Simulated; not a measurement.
## PbI$_{2}$: from a first guess to the relaxed fluorite type

First guess:

```
CELL_PARAMETERS angstrom
0.00000 3.50798 3.50798
3.50798 0.00000 3.50798
3.50798 3.50798 0.00000
ATOMIC_POSITIONS crystal
Pb 0.00000 0.00000 0.00000
I 0.25000 0.25000 0.25000
I 0.75000 0.75000 0.75000
```

Method: DFT, PBE, PAW with the program's default frozen-core files, scalar-relativistic.

Cell and atoms relax within the symmetry of the start on a 10×10×10 k mesh with 0.05 eV Fermi–Dirac smearing.

The start is built from a prototype, known or not as a phase of this compound; the cutoff is 420 eV.

Spin–orbit coupling is left out, though it moves levels of the heavy atoms by tenths of an eV or more.

**Question.** What is the pressure of the first guess?

**Answer.** 23.2 GPa.

**Question.** What does it relax to?

**Answer.** a = 7.965 Å, b = 7.965 Å, c = 7.965 Å, α = 90.00°, β = 90.00°, γ = 90.00° (conventional cell), 42.11 Å³ per atom:
```
CELL_PARAMETERS angstrom
0.00000 3.98255 3.98255
3.98255 0.00000 3.98255
3.98255 3.98255 0.00000
ATOMIC_POSITIONS crystal
Pb 0.00000 0.00000 0.00000
I 0.25000 0.25000 0.25000
I 0.75000 0.75000 0.75000
```

**Question.** How much energy does the relaxation release?

**Answer.** 678 meV/atom.

The run behind this (3 atoms in its input) took 53 s of wall time on one thread of Arm Neoverse V2. Launch command: `dft run input.yaml --threads 1 --pin off --max-ram 3072MiB --backend cpu --events-out ev --progress --plain --runs-dir out`. The host was shared with other jobs. The program was a development build.
